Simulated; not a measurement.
This input for BiSe (zincblende structure) was spoiled on purpose:

```yaml
crystal:
  lattice:
    - [0.0, 3.3970020101, 3.3970020101]
    - [3.3970020101, 0.0, 3.3970020101]
    - [3.3970020101, 3.3970020101, 0.0]
  atoms:
    - { symbol: Xx, position: [0.0, 0.0, 0.0] }
    - { symbol: Se, position: [0.25, 0.25, 0.25] }
basis:
  ecutwfc: 420
  ecutrho_ratio: 4
kpoints:
  mp_grid: { grid: [10, 10, 10] }
hamiltonian:
  xc: pbe
scf:
  occupations: { method: gaussian, width: 0.05 }
  max_iter: 50
output:
  forces: true
  stress: true
```

Launched as:
```sh
dft run input.yaml --threads 2 --pin off --max-ram 2662MiB --backend cpu --events-out ev --progress --plain --runs-dir out
```

Question: What is wrong with it?

Answer: An unknown element. Against the sound input: crystal.atoms[0].symbol: "Bi" → "Xx" (the cap on iterations is only a precaution).

What the program printed:

```
Error: YAML parse error: error: line 7 column 17: `Xx` is not an element symbol (H … Og, case-exact)
```

The input was refused before any iteration. Run time: 0.03 s on 2 threads of Arm Neoverse V1, with other jobs on the host, peak memory 0.02 GiB. The run before the change (PBE, 420 eV, 10×10×10 mesh) gave:

```tsv
run	P (GPa)	gap on the mesh (eV)	cell moment (μB)	largest force component (eV/Å)
sound	-0.1	metal	–	0.000
```

This is a trial structure; measured cells of the compound in the Crystallography Open Database are in space group Fm-3m (rock salt).

Of that run: The cell is a metal with an odd number of electrons, and spin polarisation wasn't tried.
